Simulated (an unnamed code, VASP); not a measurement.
SiC2: VASP beside the unnamed code

The input INCAR:

```
ALGO     = Normal         # electronic algorithm
EDIFF    = 1E-7           # SCF threshold, eV
EDIFFG   = -0.04          # ionic threshold
ENCUT    = 600            # plane-wave cutoff, eV
GGA      = PE             # functional
IBRION   = 2              # ionic algorithm
ISIF     = 3              # what is computed and relaxed
ISMEAR   = 0              # smearing method
LASPH    = T              # aspherical terms in the spheres
LCHARG   = F              # write CHGCAR
LREAL    = F              # projectors in reciprocal space
LWAVE    = F              # write WAVECAR
NELM     = 100            # most SCF steps
NSW      = 90             # ionic steps
PREC     = Accurate       # precision mode
SIGMA    = 0.1            # smearing width, eV
```

The input KPOINTS:

```
k-points
0
Gamma
  6 6 4
```

POSCAR

```
SiC2
1.0
    2.6798104000      0.0000000000      0.0000000000
   -1.3399052000      2.3207838900      0.0000000000
    0.0000000000      0.0000000000      6.5641681000
Si C
1 2
Direct
    0.0000000000      0.0000000000      0.0000000000
    0.3333333300      0.6666666700      0.6666666700
    0.6666666700      0.3333333300      0.3333333300
```

Input for the unnamed code:

```yaml
crystal:
  lattice:
    - [2.6798104, 0.0, 0.0]
    - [-1.3399052, 2.32078389, 0.0]
    - [0.0, 0.0, 6.5641681]
  atoms:
    - { symbol: Si, position: [0.0, 0.0, 0.0] }
    - { symbol: C, position: [0.33333333, 0.66666667, 0.66666667] }
    - { symbol: C, position: [0.66666667, 0.33333333, 0.33333333] }
basis:
  ecutwfc: 420
kpoints:
  mp_grid: { grid: [6, 6, 4] }
hamiltonian:
  xc: pbe
scf:
  occupations: { method: gaussian, width: 0.1 }
  lower_state_search: "off"
output:
  forces: true
  stress: true
  eigenvalues: true
relax:
  adjacent_minimum: "off"
  f_tol: 0.04
  max_steps: 70
  cell: { stress_tol: 0.4 }
```

Alike in both runs: task relaxation of cell and atoms; functional PBE; k mesh 6 × 6 × 4; occupations gaussian, width 0.1 eV; no spin polarisation.

```csv
,VASP,unnamed code
version,VASP 6.6.1,unnamed code
potentials or method,"VASP PAW PBE potentials, release 64 (Si, C)","scalar-relativistic, plane waves, PAW"
plane-wave cutoff (eV),600,420
valence electrons in the cell,12,12
```

|  | VASP | unnamed code | unnamed code less VASP |
| --- | --- | --- | --- |
| relaxed volume (Å³/atom) | 14.33 | 14.93 | +0.607 |
| relaxed cell length with the largest relative difference (Å) | 8.106 | 8.454 | +0.3479 |
| energy change over the relaxation (meV/atom) | -3328 | -3337 | -8.4 |

Caveats: the k mesh is coarse (spacing up to 0.45 Å⁻¹), so the values aren't converged; this functional lacks dispersion, which binds the layers, so the pressure and a relaxed spacing across them are unreliable.

Run times:

|  | VASP | unnamed code |
| --- | --- | --- |
| wall time | not given | 17 s |
| run on | 1 core | 1 thread |
| processor | Intel Xeon Platinum 8559C (Emerald Rapids) | Intel Xeon 6975P-C (Granite Rapids) |
| launch command | `mpirun -np 1 vasp_std > vasp.out` | `dft run input.yaml --threads 1 --pin off --max-ram 2560MiB --backend cpu --events-out ev --progress --plain --runs-dir out` |

Each run was timed once on a shared host, so it is rough. The unnamed code's time covers its whole relaxation, of 37 steps. The unnamed code was a development build. These times show the scale of the cost.
